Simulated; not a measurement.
# Levels of theory for AlB3P4 (ordering on zincblende)

All numbers come from an electronic-structure code. Note: simulated data, non-magnetic, for a generated structure that need not be the stable one.

The cell is an ordered 8-atom cell of AlB3P4 on the zincblende lattice (P-4m2); cell and atoms were relaxed with r2SCAN. Space group P-4m2 (No. 115), tetragonal; a = 3.338 Å, c = 9.801 Å in the conventional setting, 13.65 Å³ an atom. B is surrounded by 4 P at 2.00–2.01 Å; P is surrounded by 4 B at 2.01 Å; B is surrounded by 4 P at 2.01 Å; P is surrounded by 2 B at 2.00 Å and 2 Al at 2.29 Å; Al is surrounded by 4 P at 2.29 Å.

```yaml
crystal:
  lattice:
    - [3.33802, 0.00000, 0.00000]
    - [0.00000, 3.33802, 0.00000]
    - [0.00000, 0.00000, 9.80063]
  atoms:
    - { symbol: B, position: [0.00000, 0.00000, 0.77231] }
    - { symbol: P, position: [0.00000, 0.50000, 0.88619] }
    - { symbol: B, position: [0.50000, 0.50000, 0.00000] }
    - { symbol: P, position: [0.50000, 0.00000, 0.11381] }
    - { symbol: B, position: [0.00000, 0.00000, 0.22769] }
    - { symbol: P, position: [0.00000, 0.50000, 0.34002] }
    - { symbol: Al, position: [0.50000, 0.50000, 0.50000] }
    - { symbol: P, position: [0.50000, 0.00000, 0.65998] }
```

Relaxed lattice by functional, symmetry kept:

| functional | k mesh | a (Å) | c (Å) | volume (Å³/atom) |
| --- | --- | --- | --- | --- |
| PBE | 8×8×4 | 3.345 | 9.836 | 13.76 |
| r2SCAN | 8×8×2 | 3.338 | 9.801 | 13.65 |

Gaps on the r2SCAN cell, each the least over its mesh and the special points:
```
 level  k mesh  gap (eV)      kind           edges  least direct gap (eV)       rough cost
r2SCAN   8×8×4      0.70  indirect  Γ → M–Γ (0.15)                   0.79  60 core-seconds
 HSE06   4×4×2      1.19  indirect  Γ → M–Γ (0.15)                   1.37   6 core-minutes
  PBE0   4×4×2      1.88  indirect  Γ → M–Γ (0.15)                   2.08   5 core-minutes
```
Wave cutoffs: 420 eV, 500 eV (r2SCAN).
Points off the special ones are mesh points or PBE's searched band edges, reused at the other levels. PBE's own run along the path (0.51 eV) came before the search for the edges and missed one, so it isn't listed.
Costs come from shared machines and give only the order. The runs had 4 threads of Intel(R) Xeon(R) Processor @ 2.50GHz (Skylake/Cascade Lake), on a shared host.

The HSE06 gap is indirect, 1.19 eV (Γ to M–Γ (0.15 of the way from M)), below the direct gap of 1.37 eV at Γ–Z (0.10 of the way from Γ).

All these functionals give a gap of the same kind, indirect.

r2SCAN (ground state on 6×6×2): ε∞: 9.11 along x and y, 9.20 along z. Born charges, averaged over directions: B -0.18 to +0.27, P -1.23 to +0.08, Al +1.94 e.

The meshes of the hybrids are coarse, so their gaps aren't converged to the digits shown.
